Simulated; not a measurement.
# Relaxing iridium (hcp)

Method: DFT, PBEsol, plane waves (420 eV) with PAW, scalar-relativistic. (PAW data from PBE, frozen cores regenerated.)

k-point mesh 13×13×7, Fermi-Dirac smearing 0.1 eV, no spin polarisation. Cell and atoms relax.

Starting structure:

```yaml
crystal:
  lattice:
    - [2.7148619862, 0.0, 0.0]
    - [-1.3574309931, 2.3511394478, 0.0]
    - [0.0, 0.0, 4.4333696235]
  atoms:
    - { symbol: Ir, position: [0.3333333333, 0.6666666667, 0.25] }
    - { symbol: Ir, position: [0.6666666667, 0.3333333333, 0.75] }
hamiltonian:
  xc: pbesol
  pseudopotentials:
    kind: paw
    paw:
      Ir: "pseudopotentials/Ir.paw"
basis:
  ecutwfc: 420
  fft_grid_basis: typed
kpoints:
  mp_grid: { grid: [13, 13, 7], shift: [0, 0, 0] }
magnetization:
  spin_polarized: false
scf:
  occupations: { method: fermi_dirac, width: 0.1 }
relax:
  max_steps: 60
  f_tol: 0.01
  cell: {}
output:
  write_density: true
  write_potential: true
  elf: true
  volumetric_format: npy
```

**Question.** What cell does the relaxation end in?

**Answer.** P6_3/mmc with a = 2.719 Å, c = 4.413 Å (c/a = 1.623); 14.13 Å³ per atom against 14.15 at the start (-0.1 %).

**Question.** How much energy does the relaxation gain?

**Answer.** 0.4 meV per atom.

The PBEsol relaxation behind this (2 atoms in its input) took 6.8 s on 2 threads of Arm Neoverse V1. The host was shared with other jobs. The program was a development build.
